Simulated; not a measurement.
The calculation used DFT PBE, scalar-relativistic, plane waves, PAW. All cells share a 420 eV cutoff and Γ-centred k meshes spaced about 0.3 Å⁻¹ or finer (0.25 for metals, 2π included). No spin polarisation in the final relaxations.

Each of these unrelaxed guesses is relaxed in cell and atoms within its symmetry. A guess keeps its type if space group and coordination stay and the shape of the cell changes little (axis ratios within about 15 %, angles within 6°); the volume may change.

1. Be2ZnSO3

```cif
data_structure
_symmetry_space_group_name_H-M 'P3m1'
_symmetry_Int_Tables_number 156
_cell_length_a 2.8000
_cell_length_b 2.8000
_cell_length_c 11.2400
_cell_angle_alpha 90.000
_cell_angle_beta 90.000
_cell_angle_gamma 120.000
_cell_volume 76.32
loop_
_atom_site_label
_atom_site_type_symbol
_atom_site_symmetry_multiplicity
_atom_site_Wyckoff_symbol
_atom_site_fract_x
_atom_site_fract_y
_atom_site_fract_z
_atom_site_occupancy
Be1 Be 1 b 0.33333 0.66667 0.13500 1
Be2 Be 1 c 0.66667 0.33333 0.30700 1
Zn1 Zn 1 a 0.00000 0.00000 0.51200 1
S1 S 1 b 0.33333 0.66667 0.65400 1
O1 O 1 b 0.33333 0.66667 0.00000 1
O2 O 1 c 0.66667 0.33333 0.17000 1
O3 O 1 a 0.00000 0.00000 0.34300 1
```

2. Si4Mo3

```cif
data_structure
_symmetry_space_group_name_H-M 'I4/mmm'
_symmetry_Int_Tables_number 139
_cell_length_a 3.2000
_cell_length_b 3.2000
_cell_length_c 21.3000
_cell_angle_alpha 90.000
_cell_angle_beta 90.000
_cell_angle_gamma 90.000
_cell_volume 218.11
loop_
_atom_site_label
_atom_site_type_symbol
_atom_site_symmetry_multiplicity
_atom_site_Wyckoff_symbol
_atom_site_fract_x
_atom_site_fract_y
_atom_site_fract_z
_atom_site_occupancy
Si1 Si 4 e 0.00000 0.00000 0.42860 1
Si2 Si 4 e 0.50000 0.50000 0.35710 1
Mo1 Mo 2 a 0.00000 0.00000 0.00000 1
Mo2 Mo 4 e 0.00000 0.00000 0.28570 1
```

3. Sn2Ge3

```cif
data_structure
_symmetry_space_group_name_H-M 'P4mm'
_symmetry_Int_Tables_number 99
_cell_length_a 5.0358
_cell_length_b 5.0358
_cell_length_c 5.2643
_cell_angle_alpha 90.000
_cell_angle_beta 90.000
_cell_angle_gamma 90.000
_cell_volume 133.50
loop_
_atom_site_label
_atom_site_type_symbol
_atom_site_symmetry_multiplicity
_atom_site_Wyckoff_symbol
_atom_site_fract_x
_atom_site_fract_y
_atom_site_fract_z
_atom_site_occupancy
Sn1 Sn 2 c 0.00000 0.50000 0.53018 1
Ge1 Ge 2 c 0.00000 0.50000 0.07484 1
Ge2 Ge 1 a 0.00000 0.00000 0.14915 1
```

4. Si7B

```cif
data_structure
_symmetry_space_group_name_H-M 'P-4m2'
_symmetry_Int_Tables_number 115
_cell_length_a 3.7200
_cell_length_b 3.7200
_cell_length_c 10.5000
_cell_angle_alpha 90.000
_cell_angle_beta 90.000
_cell_angle_gamma 90.000
_cell_volume 145.30
loop_
_atom_site_label
_atom_site_type_symbol
_atom_site_symmetry_multiplicity
_atom_site_Wyckoff_symbol
_atom_site_fract_x
_atom_site_fract_y
_atom_site_fract_z
_atom_site_occupancy
Si1 Si 1 d 0.00000 0.00000 0.50000 1
Si2 Si 2 g 0.00000 0.50000 0.37500 1
Si3 Si 2 g 0.00000 0.50000 0.89000 1
Si4 Si 2 f 0.50000 0.50000 0.76000 1
B1 B 1 a 0.00000 0.00000 0.00000 1
```

5. Si5N

```cif
data_structure
_symmetry_space_group_name_H-M 'Cm'
_symmetry_Int_Tables_number 8
_cell_length_a 11.0194
_cell_length_b 3.0150
_cell_length_c 7.1534
_cell_angle_alpha 90.000
_cell_angle_beta 104.554
_cell_angle_gamma 90.000
_cell_volume 230.04
loop_
_atom_site_label
_atom_site_type_symbol
_atom_site_symmetry_multiplicity
_atom_site_Wyckoff_symbol
_atom_site_fract_x
_atom_site_fract_y
_atom_site_fract_z
_atom_site_occupancy
Si1 Si 2 a 0.00171 0.00000 0.99523 1
Si2 Si 2 a 0.33128 0.00000 0.66815 1
Si3 Si 2 a 0.44616 0.50000 0.39419 1
Si4 Si 2 a 0.16606 0.50000 0.33477 1
Si5 Si 2 a 0.27736 0.00000 0.05337 1
N1 N 2 a 0.11076 0.50000 0.72095 1
```

Question: Which guesses survive the relaxation?

Answer: Guesses 2 and 4 keep their type.

```
guess  kept  start group  end group  V start (Å³/atom)  V end  b/a and c/a, end over start  nearest neighbours start    nearest neighbours end
    1    no         P3m1       P3m1               10.9   10.2                   1.00, 1.00    Be 4, O 1/4, S 3, Zn 1  Be 4, O 2/3/4, S 1, Zn 1
    2   yes       I4/mmm     I4/mmm               15.6   13.9                   1.00, 0.89              Mo 10, Si 10              Mo 10, Si 10
    3    no         P4mm       P4mm               26.7   25.7                   1.00, 1.62              Ge 3/4, Sn 1              Ge 4/7, Sn 5
    4   yes        P-4m2      P-4m2               18.2   18.3                   1.00, 1.02                 B 4, Si 4                 B 4, Si 4
    5    no           Cm         Cm               19.2   14.9                   0.87, 0.79               N 12, Si 12           N 3, Si 1/2/5/7
```

Neighbours count within 15 % of an atom's shortest distance; end groups are read at 0.02 Å (0.05 Å in metals).

Weakly bound directions are ill-defined at this level, which has no dispersion term (Be2ZnSO3 P3m1). A magnetic state wasn't ruled out in cells without spin, among them Si7B P-4m2. With atoms moved at random, Si5N Cm (by 233 meV/atom) fell into a lower structure; Be2ZnSO3 P3m1, Si4Mo3 I4/mmm and Si7B P-4m2 came back. Without a clear test, and held by symmetry: Sn2Ge3 P4mm.

In counts of neighbours, a slash parts the counts of unlike sites.

Timing: 10 of the runs behind this (inputs of 5 to 8 atoms; 1 unconverged or failed) lasted 9.9 s to 4.6 min of wall time each (median 53 s), on one thread of AMD EPYC 9R45 (Zen 5) or Intel Xeon 6975P-C (Granite Rapids). Launch command: `dft run input.yaml --threads 1 --pin off --max-ram 2560MiB --backend cpu --events-out ev --progress --plain --runs-dir out`. The hosts were shared, and the program was a development build.
